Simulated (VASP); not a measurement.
# A VASP 6.6.1 single-point calculation on BaF$_{2}$

INCAR

```
LASPH = .TRUE.
EDIFF = 1E-7
PREC = Accurate
SIGMA = 0.1
LREAL = .FALSE.
ISIF = 2
ISMEAR = 0
LWAVE = .FALSE.
LCHARG = .FALSE.
NSW = 0
ENCUT = 520
MAGMOM = -3 -3 -3
IBRION = -1
GGA = PE
NBANDS = 19
NELM = 120
ISPIN = 2
```

KPOINTS

```
KPOINTS created by Atomic Simulation Environment
0
Gamma
8 8 8
0 0 0
```

POSCAR

```
Ba F
 1.0000000000000000
     0.0000000000000000    2.9732772210000000    2.9732772210000000
     2.9732772210000000    0.0000000000000000    2.9732772210000000
     2.9732772210000000    2.9732772210000000    0.0000000000000000
 Ba  F
   1   2
Cartesian
  0.0000000000000000  0.0000000000000000  0.0000000000000000
  1.4866386105000000  1.4866386105000000  1.4866386105000000
  4.4599158315000000  4.4599158315000000  4.4599158315000000
```

The recommended PBE PAW datasets give the neutral cell 24 valence electrons.

Command

```
mpirun -np 1 vasp_std
```

OSZICAR

```
N       E                     dE             d eps       ncg     rms          rms(c)
DAV:   1     0.154274720886E+03    0.15427E+03   -0.13051E+04  2204   0.119E+03
DAV:   2    -0.283240302730E+01   -0.15711E+03   -0.15226E+03  2719   0.266E+02
DAV:   3    -0.975325837185E+01   -0.69209E+01   -0.68927E+01  2855   0.561E+01
DAV:   4    -0.985294257140E+01   -0.99684E-01   -0.99567E-01  2693   0.626E+00
DAV:   5    -0.985521232522E+01   -0.22698E-02   -0.22696E-02  2581   0.719E-01    0.326E+01
DAV:   6    -0.160980365782E+02   -0.62428E+01   -0.10430E+01  2293   0.216E+01    0.105E+01
DAV:   7    -0.167480519158E+02   -0.65002E+00   -0.10053E+00  2255   0.676E+00    0.377E+00
DAV:   8    -0.167580195865E+02   -0.99677E-02   -0.38561E-02  2251   0.157E+00    0.232E+00
DAV:   9    -0.167697565963E+02   -0.11737E-01   -0.12492E-02  2361   0.116E+00    0.570E-01
DAV:  10    -0.167806705940E+02   -0.10914E-01   -0.70298E-03  2228   0.687E-01    0.136E-01
DAV:  11    -0.167829136446E+02   -0.22431E-02   -0.10790E-03  2350   0.225E-01    0.875E-02
DAV:  12    -0.167835546548E+02   -0.64101E-03   -0.59598E-04  2276   0.162E-01    0.217E-02
DAV:  13    -0.167835684159E+02   -0.13761E-04   -0.29444E-05  2501   0.440E-02    0.769E-03
DAV:  14    -0.167835747513E+02   -0.63354E-05   -0.67913E-06  2327   0.192E-02    0.339E-03
DAV:  15    -0.167835757283E+02   -0.97699E-06   -0.40748E-06  2370   0.135E-02    0.101E-03
DAV:  16    -0.167835756436E+02    0.84642E-07   -0.31780E-07  2293   0.408E-03
   1 F= -.16783576E+02 E0= -.16783576E+02  d E =-.289738E-11  mag=     0.0000
```

Standard output (part)

```
POSCAR found type information on POSCAR BaF
 POSCAR found :  2 types and       3 ions
 LDA part: xc-table for (Slater+PW92), standard interpolation
 POSCAR, INCAR and KPOINTS ok, starting setup
 WAVECAR not read
 entering main loop
```

It converged. Results: pressure 13.2 GPa; magnetic moment of the cell 0.00 μB.

On sound settings PBE gives a gap of 7.29 eV on its mesh and a pressure of 13.2 GPa for the intended cell.

The run took about 38 s on one core of a shared host (Intel Xeon Platinum 8488C) and held 0.22 GiB at most.
